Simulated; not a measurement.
Input

```yaml
crystal:
  lattice:
    - [0.0, 2.1938170038, 2.1938170038]
    - [2.1938170038, 0.0, 2.1938170038]
    - [2.1938170038, 2.1938170038, 0.0]
  atoms:
    - { symbol: Li, position: [0.0, 0.0, 0.0] }
hamiltonian:
  xc: revpbe
  pseudopotentials:
    kind: paw
    paw:
      Li: "pseudopotentials/Li.paw"
basis:
  ecutwfc: 420
  fft_grid_basis: typed
kpoints:
  mp_grid: { grid: [20, 20, 20], shift: [0, 0, 0] }
magnetization:
  spin_polarized: false
scf:
  occupations: { method: fermi_dirac, width: 0.1 }
```

and its output:

```
Engine: dft, x86_64-unknown-linux-gnu
Pseudopotentials: kind: paw
Pseudopotential: Li, paw, valence charge 3, recommended cutoff 420 eV (normal) 
Functional definition: revPBE
  parameter kappa = 1.245
  parameter beta = 0.06672455060314922
  exchange = pbe_x(kappa = kappa, mu = beta*pi^2/3)
  correlation = pbe_c(beta = beta)
Crystal: 1 atoms, lattice volume = 21.117 Å³
Basis set: ecut = 420 eV, 411 PW (Γ)
Bands: 6, of which v1, the nominal top of the filled ones, is band 2 counted from 1 (1 counted from 0)
Symmetry: 48 space group operations
Space group: Fm-3m (ITA 225), of the structure as read, at distance tolerance 2.8e-5 Å
k-points: 256 of 8000
Non-local potential: Li, projectors of the file, l = 0: 3, l = 1: 2, l = 2: 1
PAW form: soft (Blöchl's): semilocal exchange-correlation on the pseudo side does not see the compensation charge
PAW one-centre angular grid: Li, 110 points (default); XC on 64 Gauss nodes
Initial density: superposition of atomic densities (neutral atoms: chi_scale 0, normalization atom), corrected by the library's trained network
Initial wavefunctions: pseudopotential atomic-orbital guess
Functional: x = revpbe(κ = 1.245, μ = 0.2195149727645171), c = pbe(β = 0.06672455060314922)
SCF iter   1: F=—  HF=-205.268712 eV  |F-HF|=—  |Δ(HF+E_count)|=         —  Δρ=1.16e-3  dr2=8.00e-5  ethr=1.77e-3  ⟨swp⟩=4.1  Hψ=11789  notcnv=0
SCF iter   2: F=—  HF=-205.268508 eV  |F-HF|=—  |Δ(HF+E_count)|=   2.04e-4  Δρ=4.92e-4  dr2=1.53e-5  ethr=2.67e-6  ⟨swp⟩=2.2  Hψ=3881  notcnv=0
SCF iter   3: F=—  HF=-205.268476 eV  |F-HF|=—  |Δ(HF+E_count)|=   3.16e-5  Δρ=2.71e-5  dr2=1.37e-7  ethr=5.08e-7  ⟨swp⟩=2.0  Hψ=1940  notcnv=0
iter 4 did not close the SCF: its close was put off for the readings that it lacked (scf_convergence_deferred on its scf_iter line)
SCF iter   4: F=-205.268476 eV  HF=-205.268476 eV  |F-HF|=2.09e-9  |Δ(HF+E_count)|=   1.30e-7  Δρ=3.89e-6  dr2=1.47e-9  ethr=4.57e-9  ⟨swp⟩=2.0  Hψ=1944  notcnv=0
iter 5 did not close the SCF: its close was put off for the readings that it lacked (scf_convergence_deferred on its scf_iter line)
SCF iter   5: F=-205.268476 eV  HF=-205.268476 eV  |F-HF|=1.24e-11  |Δ(HF+E_count)|=   1.64e-9  Δρ=4.88e-7  dr2=2.61e-11  ethr=4.89e-11  ⟨swp⟩=2.6  Hψ=1942  notcnv=0
SCF iter   6: F=-205.268476 eV  HF=-205.268476 eV  |F-HF|=0.00e0  |Δ(HF+E_count)|=  1.40e-11  Δρ=1.56e-8  dr2=2.68e-14  ethr=1.00e-12  ⟨swp⟩=1.0  Hψ=4006  notcnv=0
SCF 1 converged in 6 iterations: F = -205.268476 eV  dr2 = 2.68e-14
SCF converged after 6 iterations
Free energy (F): -205.268476 eV
Harris-Foulkes:  -205.268476 eV  (|F-HF|=0.00e0)
Internal energy: -205.252599 eV  (E = F + TS)
E sigma→0 (E₀):  -205.260538 eV
Entropy (-TS):   -0.015878 eV (-15.878 meV/atom)
Fermi energy:    0.965218 eV
--- Per-component energies (eV) ---
  E_band       = -91.889312
  E_kinetic    = 21.077531
  E_local      = -133.476907  (includes V_loc(G=0)·N_el)
  E_nonlocal   = -33.293469
  E_hartree    = 39.686256
  E_xc         = -10.080821
  E_vxc        = -12.892753  (∫ρ·V_xc dr)
  E_paw        = -21.454045  (= ΣΔE_a)
  E_vpaw       = -12.676231  (= ΣTr[D̂ρ^β])
  E_aug_tail   = 0.000007  (compensation charges beyond the density's cutoff)
  E_ewald      = -67.711151
  E_smearing   = -0.015878  (= −TS)
  E_closure    = 0.000000  (closes the sum)
  Σ components = -205.268476   (vs F -205.268476, Δ=0.00e0)
```

The run behind this took 1.2 s of wall time on 2 threads of Intel Xeon Platinum 8375C (Ice Lake). The host was shared with other jobs. The program was a development build.
